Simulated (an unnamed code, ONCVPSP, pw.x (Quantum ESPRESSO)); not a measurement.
H: does the ONCV potential hold in the solid?

hydrogen, optimised norm-conserving Vanderbilt (ONCV), made with ONCVPSP 4.0.1.1 (patched build) (PBE, scalar-relativistic). Core none, reference 1s1. Waves: 1s: rc 0.95 bohr, ncon 4, nbas 8, qcut 7.3 1/bohr, 3 projectors, debl 1.1 Ha; p scattering state at 0.09 Ha: rc 1.00 bohr, ncon 3, nbas 6, qcut 7 1/bohr, 1 projector. Local part: polynomial inside 0.65 bohr (lpopt 5, dvloc0 2 Ha). Core correction: none.

Crystal test: bcc H in pw.x 7.5, no spin, 18³ k-points, Fermi–Dirac smearing 0.01 Ry, cutoffs 65/260 Ry. The lattice is a test structure that the element need not adopt, and mesh and smearing are coarse.

pw.x input:

```
&control
  calculation='scf', prefix='x', pseudo_dir='./', outdir='./tmp', tstress=.true., disk_io='none'
/
&system
  ibrav=0, nat=1, ntyp=1, ecutwfc=65, ecutrho=260, nbnd=7,
  occupations='smearing', smearing='fd', degauss=0.01
/
&electrons
  conv_thr=1e-09, mixing_beta=0.4, electron_maxstep=70
/
ATOMIC_SPECIES
H 1.0 H.UPF
CELL_PARAMETERS angstrom
  -0.91187954 0.91187954 0.91187954
  0.91187954 -0.91187954 0.91187954
  0.91187954 0.91187954 -0.91187954
ATOMIC_POSITIONS crystal
H 0.0000 0.0000 0.0000
K_POINTS automatic
18 18 18 0 0 0
```

```bash
pw.x < H.scf.in > H.scf.out
```

Problem. How does the run end?

Solution. It converges; the pressure is -2.81 GPa against -2.27 GPa from all-electron LAPW.  The log shows:

```
Message from routine setup:
     using ibrav=0 with symmetry is DISCOURAGED, use correct ibrav instead
     lattice parameter (alat)  =       2.9847  a.u.
     unit-cell volume          =      20.4677 (a.u.)^3
     number of electrons       =         1.00
     number of Kohn-Sham states=            7
     kinetic-energy cutoff     =      65.0000  Ry
     charge density cutoff     =     260.0000  Ry
     scf convergence threshold =      1.0E-09
     Exchange-correlation= PBE
     number of k points=   195  Fermi-Dirac smearing, width (Ry)=  0.0100
     iteration #  1     ecut=    65.00 Ry     beta= 0.40
     total energy              =      -1.07537577 Ry
     estimated scf accuracy    <       0.00000117 Ry
     iteration #  2     ecut=    65.00 Ry     beta= 0.40
     total energy              =      -1.07537871 Ry
     estimated scf accuracy    <       0.00000045 Ry
     iteration #  3     ecut=    65.00 Ry     beta= 0.40
     the Fermi energy is     3.5768 ev
!    total energy              =      -1.07537877 Ry
     estimated scf accuracy    <          6.8E-11 Ry
     smearing contrib. (-TS)   =      -0.00045147 Ry
     The total energy is F=E-TS. E is the sum of the following terms:
     one-electron contribution =       0.62539752 Ry
     hartree contribution      =       0.01827995 Ry
     xc contribution           =      -0.66265422 Ry
     ewald contribution        =      -1.05595055 Ry
     convergence has been achieved in   3 iterations
          total   stress  (Ry/bohr**3)                   (kbar)     P=      -28.12
     Message from routine punch:
     Nothing written, as per user request (disk_io='none')
```

Time and hardware: one of the runs behind this, made with ONCVPSP, needed 2.4 s (wall time) on one thread of Arm Neoverse N1. The command was `oncvpsp.x < H.dat > H.out`. The host was shared with other jobs, which can slow a run.
